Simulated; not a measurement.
## 17O NMR of the central transition in TaNO

Cell: a structure deposited in the COD, ions relaxed with PBE at fixed cell.

```yaml
crystal:
  lattice:
    - [4.99000, 0.00000, 0.00000]
    - [0.00000, 5.05000, 0.00000]
    - [-0.88509, 0.00000, 5.12412]
  atoms:
    - { symbol: Ta, position: [0.29376, 0.04564, 0.21586] }
    - { symbol: Ta, position: [0.70624, 0.54564, 0.28414] }
    - { symbol: Ta, position: [0.70624, 0.95436, 0.78414] }
    - { symbol: Ta, position: [0.29376, 0.45436, 0.71586] }
    - { symbol: N, position: [0.44283, 0.75590, 0.47980] }
    - { symbol: N, position: [0.55717, 0.25590, 0.02020] }
    - { symbol: N, position: [0.55717, 0.24410, 0.52020] }
    - { symbol: N, position: [0.44283, 0.74410, 0.97980] }
    - { symbol: O, position: [0.06209, 0.32582, 0.34672] }
    - { symbol: O, position: [0.93791, 0.82582, 0.15328] }
    - { symbol: O, position: [0.93791, 0.67418, 0.65328] }
    - { symbol: O, position: [0.06209, 0.17418, 0.84672] }
```

Sites (sets of like atoms) are named by element and the number of their first atom in this list.

All values are calculated (DFT, PBE, plane waves and PAW, with spin–orbit coupling, 420 eV cutoff, Γ-centred 6×6×6 k-points, Fermi–Dirac smearing 0.02 eV), not measured.

17O has I = 5/2 and Q = -25.58 mb (Pyykkö 2018); at 21.1 T its Larmor frequency is ν₀ = 121.8 MHz. Only the quadrupole interaction is simulated: positions count from each site's isotropic chemical shift, and J coupling is left out, as are shift anisotropy and dipolar coupling, which fast spinning averages.

Simulated pattern of one O site (fast magic-angle spinning, Gaussian broadening 0.02 kHz):

```
offset (kHz)  height
     -0.4981       0
     -0.4845       0
     -0.4710       4
     -0.4575       8
     -0.4439      14
     -0.4304      18
     -0.4169      19
     -0.4034      20
     -0.3898      20
     -0.3763      21
     -0.3628      22
     -0.3492      23
     -0.3357      24
     -0.3222      26
     -0.3086      27
     -0.2951      29
     -0.2816      33
     -0.2681      47
     -0.2545      78
     -0.2410     100
     -0.2275      99
     -0.2139      96
     -0.2004      85
     -0.1869      68
     -0.1734      58
     -0.1598      52
     -0.1463      47
     -0.1328      44
     -0.1192      41
     -0.1057      38
     -0.0922      36
     -0.0786      35
     -0.0651      33
     -0.0516      32
     -0.0381      30
     -0.0245      29
     -0.0110      24
      0.0025      10
      0.0161       1
      0.0296       0
```

Q: Which |C_Q| and η does the pattern imply?

A: The pattern spans 0.470 kHz before broadening and its centre of gravity is at -0.209 kHz, which fixes P_Q; the places of the horns and steps fix η. That gives P_Q = 2.06 MHz, |C_Q| = 1.84 MHz and η = 0.87. The sign of C_Q can't be read from the pattern.

Cost: the run behind this (12 atoms in its input) needed 1.9 min (wall time) on 4 threads of Intel Xeon Platinum 8259CL (Skylake/Cascade Lake), with a peak memory of 2.4 GiB. Command: `dft run input.yaml --threads 4 --pin off --max-ram 8192MiB --backend cpu --events-out ev --progress --plain --runs-dir out`. The host was shared, and the program was a development build.
